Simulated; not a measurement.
ThSi₂

Computed with an electronic-structure code (plane waves, PAW, 500 eV cutoff): r²SCAN, scalar-relativistic, no spin polarisation, Γ-centred 10×10×10 mesh, 0.05 eV Gaussian smearing. The datasets are the program's generated set soft_2.

```
Th Si
1.0
    -2.06812    2.06812    7.20085
     2.06812   -2.06812    7.20085
     2.06812    2.06812   -7.20085
Th Si
2 4
Direct
  0.00000 0.00000 0.00000
  0.75000 0.25000 0.50000
  0.41659 0.41659 0.00000
  0.16659 0.66659 0.50000
  0.33341 0.83341 0.50000
  0.58341 0.58341 0.00000
```

The compound is reported in the structure type of the start.

Problem. Which orbitals carry the states at the Fermi level, and how many states are there?

Solution. Within 0.1 eV of it: Th 5f 30 %, Si 3p 28 %, Th 6d 28 % (shares among the projected shells). The density of states at the Fermi level is about 4 states/eV per cell, averaged over 0.3 eV.

Density of states (tetrahedra, averaged over 0.3 eV; states/eV per cell of 6 atoms; energy in eV from the Fermi level; projections on Löwdin-orthogonalised atomic orbitals, summed over sites):

```csv
E,total,Th 5f,Si 3p,Th 6d,Si 3s,Th 7s
-5.80,0.4,0.0,0.2,0.1,0.1,0.0
-5.50,0.6,0.0,0.3,0.1,0.1,0.0
-5.20,1.8,0.0,1.2,0.2,0.1,0.1
-4.90,4.1,0.1,2.9,0.6,0.1,0.2
-4.60,3.2,0.1,2.3,0.5,0.1,0.1
-4.30,3.3,0.1,2.4,0.6,0.1,0.1
-4.00,3.9,0.1,2.6,0.7,0.1,0.2
-3.70,2.0,0.1,1.4,0.4,0.1,0.1
-3.40,1.3,0.0,0.9,0.3,0.0,0.1
-3.10,1.7,0.0,0.9,0.5,0.0,0.1
-2.80,4.4,0.1,2.4,1.5,0.1,0.1
-2.50,7.9,0.2,4.1,3.0,0.1,0.0
-2.20,3.0,0.1,1.3,1.4,0.1,0.0
-1.90,1.6,0.1,0.6,0.8,0.0,0.0
-1.60,1.4,0.1,0.4,0.7,0.1,0.0
-1.30,1.6,0.2,0.5,0.6,0.2,0.0
-1.00,2.4,0.4,0.8,0.8,0.3,0.0
-0.70,3.4,0.6,1.1,1.0,0.5,0.0
-0.40,3.5,0.8,1.0,1.0,0.4,0.0
-0.10,3.4,0.9,0.9,1.0,0.4,0.1
0.20,4.6,1.4,1.1,1.3,0.4,0.1
0.50,3.7,1.3,0.9,1.0,0.2,0.1
0.80,3.7,1.5,0.8,0.9,0.2,0.0
1.10,3.7,1.7,0.5,1.0,0.1,0.1
1.40,6.6,3.5,0.6,1.6,0.2,0.2
1.70,8.3,5.2,0.7,1.5,0.2,0.1
2.00,8.9,6.6,0.4,1.1,0.2,0.1
2.30,8.8,7.4,0.2,0.7,0.1,0.1
2.60,23.8,20.7,0.4,1.9,0.3,0.1
2.90,10.6,8.7,0.2,1.1,0.4,0.0
3.20,9.7,7.3,0.4,1.2,0.5,0.1
3.50,11.2,7.0,0.8,2.4,0.6,0.1
3.80,11.8,5.7,1.3,3.2,0.7,0.5
4.10,8.4,2.7,1.0,3.0,0.6,0.6
```

These numbers lack spin–orbit coupling.

The r2SCAN single point behind this (6 atoms in its input) took 37 s (wall time) on 8 threads (processor not recorded). The program was a development build.
